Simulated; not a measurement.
## Si4Ge2Ir: a bulk modulus from differences

The structure comes from a generated guess, relaxed at this level; another structure or a mixture of phases may lie lower.

These are results of DFT PBE, scalar-relativistic, plane waves, PAW, not measurements. Settings of the last relaxation (7-atom cell): 420 eV, 8×8×4 k points, Gaussian smearing of 0.10 eV, no spin polarisation.

```
Si Ge Ir
1.0
     4.13691    0.00000    0.00000
     0.00000    4.13691    0.00000
     0.00000    0.00000    8.10643
Si Ge Ir
4 2 1
Cartesian
  0.0000 2.0685 6.7138
  2.0685 0.0000 6.7138
  0.0000 2.0685 1.3926
  2.0685 0.0000 1.3926
  0.0000 0.0000 5.2833
  0.0000 0.0000 2.8231
  2.0685 2.0685 0.0000
```

The cell was set to several volumes, with shape and atoms relaxed at each where symmetry leaves them free. Pressure is positive in compression, and energies count from the lowest row. No row has a gap on its mesh.

```tsv
row	V (Å³/atom)	P (GPa)	ΔE (meV/atom)
1	17.441	15.12	99.5
2	18.035	10.33	52.6
3	18.630	?	?
4	19.225	2.85	5.2
5	19.819	0.00	0.0
6	20.414	-2.31	4.5
7	21.008	-4.01	16.3
8	21.801	-4.62	39.5
```

Question: Find B = −V·ΔP/ΔV from rows 4 and 6 and from rows 1 and 2, and from the two its slope B′ and its value B0 at zero pressure.

Answer: Rows 4 and 6 give −(19.225 + 20.414)/2 × (-2.31 − (2.85))/(20.414 − 19.225) = 86.0 GPa at a mean pressure of 0.27 GPa. Rows 1 and 2 give −(17.441 + 18.035)/2 × (10.33 − (15.12))/(18.035 − 17.441) = 143.0 GPa at a mean pressure of 12.72 GPa. So B′ = (143.0 − 86.0)/(12.72 − (0.27)) = 4.58 and B0 = 86.0 − 4.58 × (0.27) = 84.8 GPa. A third-order Birch–Murnaghan fit to all the energies gives B0 = 81.1 GPa and B′ = 6.2.

Question: Estimate the pressure and energy of row 3.

Answer: From row 5, V0 = 19.819 × (1 + (0.00)/84.8) = 19.819 Å³/atom. Murnaghan's form P = (B0/B′)·[(V0/V)^B′ − 1] gives (84.8/4.58) × [(19.819/18.630)^4.58 − 1] = 6.07 GPa; the computed pressure is 6.27 GPa, so the estimate is off by -0.20 GPa. The work of compression from row 4, with the mean of the two pressures, gives ΔE = 5.2 + (6.07 + 2.85)/2 × (19.225 − 18.630)/160.2 × 1000 = 21.8 meV/atom (1 eV/Å³ = 160.2 GPa); the computed value is 22.0 meV/atom.

Spin–orbit coupling, which can matter for Ir, is left out. All volumes keep the k mesh of the relaxed cell. A later test with randomly moved atoms came back to the same energy, though modes that don't fit the test's cell weren't probed.

Wall-clock times with 7 atoms in the input, where recorded: PBE fixed-volume relaxation (7 runs), 74 s to 3.2 min each; PBE cell relaxation (2 runs), 2 to 2.2 min each. They ran on one thread of Intel Xeon Platinum 8259CL (Skylake/Cascade Lake). Launch command: `dft run input.yaml --threads 1 --pin off --max-ram 2560MiB --backend cpu --events-out ev --progress --plain --runs-dir out`. The times give a sense of scale, and aren't a controlled comparison. The hosts were shared, so the times are rough. The program was a development build.
